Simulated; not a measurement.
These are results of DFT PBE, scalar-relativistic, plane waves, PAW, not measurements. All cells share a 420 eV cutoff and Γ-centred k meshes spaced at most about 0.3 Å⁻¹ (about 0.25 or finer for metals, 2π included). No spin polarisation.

Temperature and zero-point effects are left out.

Compare these two cells of Sn₃C₂, each relaxed at this level.

1.

```xyz
5
Lattice="6.6777 0.0000 0.0000 -3.3389 5.7831 0.0000 0.0000 0.0000 2.7150" Properties=species:S:1:pos:R:3 pbc="T T T"
Sn    3.3389    0.0000    0.0000
Sn   -1.6694    2.8915    0.0000
Sn    1.6694    2.8915    0.0000
C     0.0000    0.0000    0.6830
C     0.0000    0.0000    2.0320
```

2.

```xyz
5
Lattice="3.4961 0.0000 0.0000 -1.7481 3.0277 0.0000 0.0000 0.0000 9.3385" Properties=species:S:1:pos:R:3 pbc="T T T"
Sn    0.0000    2.0185    1.9279
Sn    1.7481    1.0092    7.4107
Sn    0.0000    0.0000    4.6693
C     0.0000    0.0000    0.6734
C     0.0000    0.0000    8.6651
```

Task: Which would you expect to be lower, and how large is the difference?

Result: Cell 2 is lower, by 44 meV/atom. Cell 1 has space group P6/mmm (No. 191), 21.0 Å³/atom and no gap on its mesh; cell 2 has space group P-3m1 (No. 164), 19.8 Å³/atom and no gap. Counting C atoms around Sn (those within 1.25 times the shortest such distance or 1.15 times the sum of covalent radii, 1.27 where that leaves under three; a plus sign parts nearer from farther groups; the shortest distance is added where it exceeds 1.18 times the sum of covalent radii; a slash parts the counts of unlike sites), cell 1 has Sn 4+4 from 3.4 Å and cell 2 has Sn 2 from 4.0 Å/3. Cell 1 holds C–C chains (shortest 1.35 Å); cell 2 holds C–C pairs (shortest 1.35 Å). The denser one is the lower, and pressure would at first widen the difference. Even the lower one lies +0.72 eV/atom against the reference forms of the elements (uncorrected), so neither is stable at this level. In cell 1, Sn has 2 Sn at 2.72 Å; around C lie 2 C at 1.35–1.37 Å. In cell 2, Sn on a site of symmetry 3m is surrounded by 3 C at 2.38 Å, 3 C at 3.29 Å and 9 Sn at 3.40–3.50 Å; Sn on a site of symmetry -3m is surrounded by 12 Sn at 3.40–3.50 Å and 2 C at 4.00 Å; C is surrounded by 1 C at 1.35 Å, 3 Sn at 2.38 Å, 3 Sn at 3.29 Å, 6 C at 3.50 Å, 6 C at 3.75 Å, 1 Sn at 4.00 Å and 3 Sn at 4.23 Å. Both come from invented guesses. The lowest form computed isn't among them: it has space group P-3m1 (No. 164), 24.7 Å³/atom and lies 0.61 eV/atom below the best shown.

Cells relaxed within their symmetry can be saddle points. Some types were kept out of the candidates beforehand, so the set may lack a known form.
